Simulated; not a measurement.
Charge transition levels of a Sn vacancy in rutile SnO2

Supercell of 71 atoms (a = 9.538 Å, b = 9.538 Å, c = 9.636 Å, α = 90.00°, β = 90.00°, γ = 90.00°), the single k point (¼, ¼, ¼) without its symmetry partners, the program with PAW and plane waves, without spin–orbit coupling. Each charge state was relaxed with PBEsol; other functionals are single points on PBEsol atoms; where several starts ran, each row takes the lowest. The valence top and gap of the host come from its small cell on a dense mesh, with the band extrema sought between the mesh points, lined up by the mean potential. Energies hold the monopole and alignment terms (assumed dielectric constant 12) and put the Fermi level at the host's valence top.

PBEsol (host gap 0.92 eV):

```tsv
charge	energy less that of q = +1 (eV)	moment (μB)	nearest atoms to the placed atom or the middle of the vacant sites (Å)
+1*	0.000	5.0	O 2.06, O 2.07, O 2.11, O 2.11, O 2.26, O 2.26
−1*	-0.192	3.0	O 2.04, O 2.07, O 2.19, O 2.19, O 2.19, O 2.19
−3*	1.330	1.0	O 2.09, O 2.09, O 2.19, O 2.19, O 2.20, O 2.20
−4	2.834	0 (no spin)	O 2.11, O 2.12, O 2.22, O 2.22, O 2.22, O 2.22
```

Q: Where do the PBEsol transition levels lie? A level (q/q′) is [E(q′) − E(q)]/(q − q′).

A: Among the charges computed, from the valence top: (+1/−1) at -0.10 eV (with a starred state), below the gap, across charges that are missing here (it is a level only if those are never the lowest); (−1/−3) at 0.76 eV (with a starred state), across charges that are missing here (it is a level only if those are never the lowest); (−3/−4) at 1.50 eV (with a starred state), above the gap.

Q: With a host gap of 2.75 eV, estimate where HSE06 puts the levels of the charges +1, −1, −3, −4.

A: Among the charges computed, from the valence top: (+1/−1) at 1.23 eV, across charges that are missing here (it is a level only if those are never the lowest); (−1/−3) at 1.80 eV, across charges that are missing here (it is a level only if those are never the lowest); (−3/−4) at 2.01 eV.

HSE06 (host gap 2.75 eV):

```tsv
charge	energy less that of q = +1 (eV)	moment (μB)	nearest atoms to the placed atom or the middle of the vacant sites (Å)
+1	0.000	5.0	O 2.06, O 2.07, O 2.11, O 2.11, O 2.26, O 2.26
−1	2.453	1.0 (absolute 3.3)	O 2.05, O 2.07, O 2.16, O 2.19, O 2.19, O 2.20
−3	6.052	1.0	O 2.09, O 2.09, O 2.19, O 2.19, O 2.20, O 2.20
−4	8.064	0 (no spin)	O 2.11, O 2.12, O 2.22, O 2.22, O 2.22, O 2.22
```

* the charge sits partly or wholly in a band of the host, so this cell can't place a level with this state, and a match or miss with it says little.

A level within a few tenths of an eV of an edge may be shallow, or near the edge only because that functional's gap is too small. A cell of this size at one k point can't place a shallow carrier.

Semilocal functionals tend to spread a hole or an electron that a hybrid traps, and a hybrid on PBEsol atoms lacks the distortion that traps it.

The alignment term reaches 1.96 eV here, and the levels are uncertain by a good part of that.

By PBEsol the host's top filled band at this k point lies 0.17 eV below the valence top and its lowest empty band 1.13 eV above the conduction edge. A charge in those bands shifts the levels by as much, and the point-charge term doesn't apply to it.

A level outside the gap means that one of its two charge states isn't stable for a Fermi level in the gap, in this cell.

With HSE06 the tin vacancy acts as a deep acceptor: its levels run from mid-gap into the upper part of the gap, far from the valence edge. Removing a neutral Sn atom takes away the four electrons it had given to the oxygens, so the neutral vacancy carries four holes in O 2p states that have lost their cation's attraction and bonding. Each added electron fills one hole but meets growing repulsion from those already there, which pushes the successive levels upward.

The hybrid moments fit this count at +1 and −3, with five parallel holes and one hole. The −1 state breaks the pattern: a net moment of 1.0 beside an absolute 3.3 suggests three holes with one spin reversed, rather than two of them paired in one orbital.

Among the charges computed, −4 is lowest for a Fermi level near the conduction edge, so the vacancy would compensate donors in n-type material rather than supply free holes. How strongly it does so depends on its formation energy, which these relative energies don't give.

Wall-clock times: PBEsol single point (5 runs, 2 to 72 atoms), 1.5 to 33 s each on 2 to 8 threads, plus one NVIDIA GB300 GPU for one of the runs; PBEsol relaxation (4 runs, 71 atoms), 4 to 14 s each on one NVIDIA GB200 or GB300 GPU, with 8 threads; HSE06 single point (9 runs, 2 to 72 atoms), 3.9 s to 14 min each on 2 to 8 threads, plus one NVIDIA GB200 or GB300 GPU for 5 of the runs. They ran on 2 to 8 threads of Arm Neoverse V2 (where recorded), plus one NVIDIA GB200 or GB300 GPU for 10 of the runs. Each time covers all that its run computed. Some machines were shared, so the times are rough. The program was a development build.
